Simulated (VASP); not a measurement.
BP in VASP 6.6.1, single-point calculation

INCAR

```
BMIX = 0.5
LCHARG = .FALSE.
ISIF = 2
NELM = 120
LREAL = .FALSE.
IBRION = -1
PREC = Accurate
LWAVE = .FALSE.
NBANDS = 16
LASPH = .TRUE.
ISMEAR = -4
ENCUT = 350
GGA = PE
SIGMA = 0.005
NSW = 0
EDIFF = 1E-7
```

KPOINTS

```
KPOINTS created by Atomic Simulation Environment
0
Gamma
12 12 6
0 0 0
```

POSCAR

```
B  P
 1.0000000000000000
     3.1908130447863896    0.0000000000000000    0.0000000000000000
    -1.5954065223931948    2.7633251555117870    0.0000000000000000
     0.0000000000000000    0.0000000000000000    5.4012790348999999
 B   P
   2   2
Cartesian
 -0.0000000000000001  1.8422167703411909  0.0049070977549463
  1.5954065223931944  0.9211083851705955  2.7055466152049461
 -0.0000000000000001  1.8422167703411909  2.0205725403325530
  1.5954065223931944  0.9211083851705955  4.7212120577825525
```

The recommended PBE PAW datasets give the neutral cell 16 valence electrons.

Command

```
mpirun -np 1 vasp_std
```

OSZICAR

```
N       E                     dE             d eps       ncg     rms          rms(c)
DAV:   1     0.203510516089E+02    0.20351E+02   -0.53706E+03  2432   0.641E+02
DAV:   2    -0.254332785481E+02   -0.45784E+02   -0.42284E+02  3400   0.130E+02
DAV:   3    -0.271179720104E+02   -0.16847E+01   -0.16786E+01  3328   0.235E+01
DAV:   4    -0.271298926267E+02   -0.11921E-01   -0.11919E-01  3088   0.241E+00
DAV:   5    -0.271300360412E+02   -0.14341E-03   -0.14341E-03  3360   0.248E-01    0.993E+00
DAV:   6    -0.259214599603E+02    0.12086E+01   -0.14637E+00  3352   0.740E+00    0.543E+00
DAV:   7    -0.258035313719E+02    0.11793E+00   -0.29358E-01  3384   0.307E+00    0.179E+00
DAV:   8    -0.257912267655E+02    0.12305E-01   -0.34548E-02  2952   0.110E+00    0.387E-01
DAV:   9    -0.257912661756E+02   -0.39410E-04   -0.17300E-03  3304   0.263E-01    0.172E-01
DAV:  10    -0.257912689468E+02   -0.27712E-05   -0.41667E-04  2984   0.114E-01    0.512E-02
DAV:  11    -0.257912733820E+02   -0.44352E-05   -0.24716E-05  3368   0.288E-02    0.503E-02
DAV:  12    -0.257912745723E+02   -0.11903E-05   -0.63932E-06  2912   0.148E-02    0.603E-03
DAV:  13    -0.257912743898E+02    0.18256E-06   -0.17140E-06  3176   0.797E-03    0.916E-03
DAV:  14    -0.257912743458E+02    0.43992E-07   -0.76099E-08  2080   0.199E-03
   1 F= -.25791274E+02 E0= -.25791274E+02  d E =0.000000E+00
```

From OUTCAR

```
k-points           NKPTS =     76   k-points in BZ     NKDIM =     76   number of bands    NBANDS=     16

   NELECT =      16.0000    total number of electrons

   dimension x,y,z NGX =    20 NGY =   20 NGZ =   36
   dimension x,y,z NGXF=    40 NGYF=   40 NGZF=   72

  energy-cutoff  :      350.00
  volume of cell :       47.62
      direct lattice vectors                 reciprocal lattice vectors
     3.190813045  0.000000000  0.000000000     0.313399747  0.180941428  0.000000000
    -1.595406522  2.763325156  0.000000000     0.000000000  0.361882856  0.000000000
     0.000000000  0.000000000  5.401279035     0.000000000  0.000000000  0.185141333

 k-points in reciprocal lattice and weights: KPOINTS created by Atomic Simulation Env
   0.00000000  0.00000000  0.00000000       0.001
   0.08333333  0.00000000  0.00000000       0.007
   0.16666667  0.00000000  0.00000000       0.007
   0.25000000  0.00000000  0.00000000       0.007
   0.33333333  0.00000000  0.00000000       0.007
   0.41666667  0.00000000  0.00000000       0.007
   0.50000000  0.00000000  0.00000000       0.003
   0.08333333  0.08333333  0.00000000       0.007
   ...

 E-fermi :   7.5793

 k-point     1 :       0.0000    0.0000    0.0000
  band No.  band energies     occupation
      1      -8.0983      2.00000
      2      -5.1045      2.00000
      3      -1.7074      2.00000
      4       5.5741      2.00000
      5       5.5741      2.00000
      6       6.9891      2.00000
      7       7.5260      2.00000
      8       7.5260      2.00000
      9      10.3154      0.00000
     10      10.3847      0.00000
     11      10.3847      0.00000
     12      10.9164      0.00000
     13      13.2228      0.00000
     14      13.2228      0.00000
     15      14.9879      0.00000
     16      16.9356      0.00000

 k-point     2 :       0.0833    0.0000    0.0000
  band No.  band energies     occupation
      1      -7.9858      2.00000
      2      -4.9991      2.00000
      3      -1.6108      2.00000
      4       4.8334      2.00000
      5       5.3256      2.00000
      6       6.8363      2.00000
      7       6.9199      2.00000
      8       7.3066      2.00000
      9      10.2613      0.00000
     10      10.4795      0.00000
     11      10.7218      0.00000
     12      11.5574      0.00000
     13      13.2087      0.00000
     14      13.6399      0.00000
     15      15.4124      0.00000
     16      16.0334      0.00000

 k-point     3 :       0.1667    0.0000    0.0000
  band No.  band energies     occupation
      1      -7.6509      2.00000
      2      -4.6887      2.00000
      3      -1.3323      2.00000
      4       3.2993      2.00000
      5       4.7771      2.00000
      6       5.5321      2.00000
      7       6.4098      2.00000
      8       6.8055      2.00000
      9       9.9164      0.00000
     10      10.8160      0.00000
     11      11.4357      0.00000
     12      12.6912      0.00000
     13      13.0836      0.00000
     14      14.7018      0.00000
     15      14.9253      0.00000
     16      16.5278      0.00000

 ...

  Total        0.1457812      0.1457812     -2.3872660      0.0000000      0.0000000      0.0000000
  in kB        4.9043583      4.9043583    -80.3121845      0.0000000      0.0000000      0.0000000
  external PRESSURE =     -23.5011560 kB  Pullay stress =       0.0000000 kB

 POSITION                                       TOTAL-FORCE (eV/Angst)
 -----------------------------------------------------------------------------------
      0.00000      1.84222      0.00491         0.000000     -0.000000      0.016066
      1.59541      0.92111      2.70555        -0.000000      0.000000      0.016066
      0.00000      1.84222      2.02057         0.000000     -0.000000     -0.016066
      1.59541      0.92111      4.72121        -0.000000      0.000000     -0.016066
 -----------------------------------------------------------------------------------
    total drift:                               -0.000000     -0.000000     -0.000023

  FREE ENERGIE OF THE ION-ELECTRON SYSTEM (eV)
  ---------------------------------------------------
  free  energy   TOTEN  =       -25.7912743458 eV

  energy  without entropy=      -25.7912743458  energy(sigma->0) =      -25.79127435
```

It converged. Results: gap between bands v and c on the k mesh 1.06 eV; least direct gap on the k mesh 2.79 eV; pressure -2.4 GPa; largest force 0.02 eV/Å. Band v is the last that the valence electrons fill when counted band by band, and c is the next.

On sound settings PBE gives a gap of 1.06 eV on its mesh and a pressure of -2.2 GPa for the intended cell.

The run took about 28 s on one core of a shared host (Intel Xeon Platinum 8488C) and held 0.15 GiB at most.
